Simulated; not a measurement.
# Energy ranking of CsSi₄Sb₂ structures

Theory: DFT PBE, scalar-relativistic, plane waves, PAW. All cells share a 420 eV cutoff and Γ-centred k meshes spaced at most about 0.3 Å⁻¹ (about 0.25 or finer for metals, 2π included). No spin polarisation.

Energies over the elements count from the elements' standard structures at the same level, with no fitted energy shifts.

These are static total energies at zero pressure. Larger cells and other orderings weren't all tried, so the list isn't exhaustive. The k mesh leaves some 4 meV/atom of noise in the energy of each metallic cell. Spin–orbit coupling, which can matter for Sb, is left out.

Invented guesses were relaxed alike, and ends that match in structure were merged. ΔE counts from the first row. Coordination counts Cs or Si atoms around Sb (for each partner element, those within 1.25 times its shortest distance or 1.15 times the sum of covalent radii, where it is the nearest in units of that sum or under 1.3; a plus sign parts groups by distance over the sum of covalent radii; a slash parts the counts of unlike sites).

```
#                                        reached from  type and space group  atoms  Å³/atom  coordination  ΔE (meV/atom)  gap on mesh (eV)
1  a relaxed cell, shaken at random and relaxed again         C2/m (No. 12)      7     28.5          Sb 8              0              0.00
2                                         random cell         Fmmm (No. 69)      7     28.5          Sb 8              2              0.00
3                               BaNi2P4 type (I4/mmm)      I4/mmm (No. 139)      7     28.9          Sb 8             12              0.00
4  a relaxed cell, shaken at random and relaxed again           P-1 (No. 2)      7     28.4        Sb 7+2             40              0.00
5                                CeSi2Au4 type (Cmmm)         Cmmm (No. 65)      7     27.1          Sb 9             46              0.00
6                                 Mg2NiH4 type (Imm2)         Imm2 (No. 44)      7     29.2        Sb 6+2             83              0.00
7                                  CdGa2S4 type (I-4)          I-4 (No. 82)      7     26.8      Sb 8/8+4             85              0.00
8                                 MgMn2S4 type (P2/m)         P2/m (No. 10)      7     25.4    Sb 2+6/4+6            153              0.00
```

The first two are tied within the noise. The first: Space group C2/m (No. 12), monoclinic, a = 7.659 Å, b = 9.425 Å, c = 6.427 Å, β = 120.8°. Cs has 4 Si at 3.74 Å, 4 Sb at 3.91 Å, 12 Si at 4.07–4.50 Å and 4 Sb at 4.31 Å; Si is surrounded by 2 Si at 2.34–2.39 Å, 2 Sb at 2.71–2.80 Å, 1 Si at 3.35 Å, 1 Cs at 3.74 Å, 1 Si at 3.94 Å, 3 Cs at 4.07–4.50 Å, 3 Sb at 4.27–4.44 Å and 2 Si at 4.50 Å; Sb is surrounded by 4 Si at 2.71–2.80 Å, 2 Sb at 3.84 Å, 2 Cs at 3.91 Å, 2 Si at 4.27 Å and 2 Cs at 4.31 Å. Its energy over the elements is +0.14 eV/atom. The separate elements lie lower, so it is unstable against them. An observed structure of this formula, if there is one, may be missing.

```yaml
crystal:
  lattice:
    - [3.82962, -4.71231, 0.00000]
    - [3.82962, 4.71231, 0.00000]
    - [-3.29488, 0.00000, 5.51868]
  atoms:
    - { symbol: Cs, position: [0.00000, 0.00000, 0.50000] }
    - { symbol: Si, position: [0.48402, 0.73247, 0.71571] }
    - { symbol: Si, position: [0.73247, 0.48402, 0.71571] }
    - { symbol: Si, position: [0.26753, 0.51598, 0.28429] }
    - { symbol: Si, position: [0.51598, 0.26753, 0.28429] }
    - { symbol: Sb, position: [0.23587, 0.76413, 0.00000] }
    - { symbol: Sb, position: [0.76413, 0.23587, 0.00000] }
```

The second: Space group Fmmm (No. 69), orthorhombic, a = 7.642 Å, b = 9.392 Å, c = 11.101 Å. Around Cs lie 4 Si at 3.73 Å, 8 Sb at 4.11 Å and 8 Si at 4.17 Å; Si is surrounded by 2 Si at 2.34–2.39 Å, 2 Sb at 2.75 Å, 1 Si at 3.34 Å, 1 Cs at 3.73 Å, 1 Si at 3.94 Å and 2 Cs at 4.17 Å; Sb is surrounded by 4 Si at 2.75 Å, 2 Sb at 3.82 Å and 4 Cs at 4.11 Å. Counting Cs or Si atoms around Sb, the first and the second both have Sb 8. The first and the second both hold Si–Si units of three or more atoms. The first is the arrangement of the second in a distorted form. Cells relaxed within their symmetry can be saddle points.
